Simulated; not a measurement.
The calculation used DFT PBE, scalar-relativistic, plane waves, PAW. All cells share a 420 eV cutoff and Γ-centred k meshes spaced about 0.3 Å⁻¹ or finer (0.25 for metals, 2π included). No spin polarisation.

Relaxed forms of Be₂S₃:

Cell 1. Space group Cc (No. 9), monoclinic, a = 12.426 Å, b = 5.525 Å, c = 6.865 Å, β = 115.7°. Be on its first site has 4 S at 2.03–2.12 Å; around Be on its second site lie 3 S at 1.99–2.07 Å; around S on its first site lie 3 Be at 1.99–2.03 Å; S on its second site is surrounded by 2 Be at 2.06–2.11 Å and 1 S at 2.14 Å; 1 more site not described.

Cell 2. Space group Imm2 (No. 44), orthorhombic, a = 3.486 Å, b = 7.921 Å, c = 5.671 Å. Be has 4 S at 2.04–2.14 Å; S on a site of symmetry m is surrounded by 3 Be at 2.14 Å, 1 S at 2.37 Å and 1 S at 2.78 Å; S on a site of symmetry mm2 is surrounded by 2 Be at 2.04 Å and 2 S at 2.78 Å.

Cell 3. Space group C2/m (No. 12), monoclinic, a = 6.127 Å, b = 3.428 Å, c = 17.937 Å, β = 96.9°. Be on its first site has 3 S at 2.07 Å and 1 S at 2.21 Å; Be on its second site has 4 S at 2.09–2.19 Å and 3 Be at 2.55–2.59 Å; S on its first site has 3 Be at 2.07 Å; S on its second site has 4 Be at 2.09–2.19 Å; 1 more site not described.

Cell 4. Space group C2 (No. 5), monoclinic, a = 4.720 Å, b = 5.211 Å, c = 6.519 Å, β = 92.6°. Be is surrounded by 4 S at 2.08–2.16 Å; around S on a site of symmetry 1 lie 2 Be at 2.08–2.12 Å and 1 S at 2.11 Å; S on a site of symmetry 2 has 4 Be at 2.13–2.16 Å.

Question: How do gap and energy differ between these forms?

Answer: Gaps on the mesh: 2.11 eV for cell 1, 1.31 eV for cell 4, 0.53 eV for cell 3, none for cell 2. Lowest in energy is cell 4; cell 3 lies 15 meV/atom higher, cell 1 lies 43 meV/atom higher and cell 2 lies 148 meV/atom higher. The widest gap doesn't belong to the lowest form. Counting S atoms around Be (those within 1.25 times the shortest such distance or 1.15 times the sum of covalent radii; a slash parts the counts of unlike sites): cell 1 (Cc, 21.2 Å³/atom) has Be 3/4 and S–S pairs (shortest 2.14 Å); cell 2 (Imm2, 15.7 Å³/atom) has Be 4 and S–S pairs (shortest 2.37 Å); cell 3 (C2/m, 18.7 Å³/atom) has Be 4 and S–S chains (shortest 2.25 Å); cell 4 (C2, 16.0 Å³/atom) has Be 4 and S–S pairs (shortest 2.11 Å).

Gaps are read on each cell's k mesh and can be smaller between its points; Kohn–Sham gaps at this level usually fall short of measured ones, and a small gap can close altogether. Weakly bound directions are ill-defined at this level, which has no dispersion term (C2/m), and this can change margins and order among such cells. With atoms moved at random, cell 3 and cell 4 came back. Cell 1 and cell 2 had no clear such test and can be saddle points. Some structure types and database cells were kept out of the candidates from the start, so a known form may be missing.

The lowest form, cell 4, fits a mixed sulfide-disulfide, with Be(II) balanced by one S²⁻ and one S₂²⁻ per formula unit. It keeps both a normal S–S single bond and fourfold Be, whereas cell 1 gives up some Be–S bonding and cell 2 stretches the S–S bond to 2.37 Å, which probably explains their higher energies. In cell 3 the chains suggest a different charge distribution, closer to BeS-like slabs with nearly neutral catenated sulfur.

The gap probably depends largely on the sulfur sublattice. Filled S 3p lone-pair states lie below empty S–S σ* states, which drop as the bond lengthens and broaden as sulfur units couple. This fits the small gap of cell 3 and the missing gap of cell 2, but bond length alone fails for cell 1, which has a wider gap than cell 4 despite its slightly longer S–S bond. Its more open packing may narrow the bands. Without a comparison against BeS plus sulfur, the ranking doesn't show that any Be₂S₃ form resists decomposition.

Wall times, where recorded: PBE phonon run, 2.1 min on 3 threads; PBE cell relaxation (4 runs, 5 to 10 atoms), 34 s to 6.7 min each on one thread. They ran on Intel Xeon Platinum 8488C (Sapphire Rapids). Launch command of the longest: `dft run input.yaml --threads 1 --pin off --max-ram 2560MiB --backend cpu --events-out ev --progress --plain --runs-dir out`. The times give a sense of scale, and aren't a controlled comparison. The hosts were shared, so the times are rough. The program was a development build.
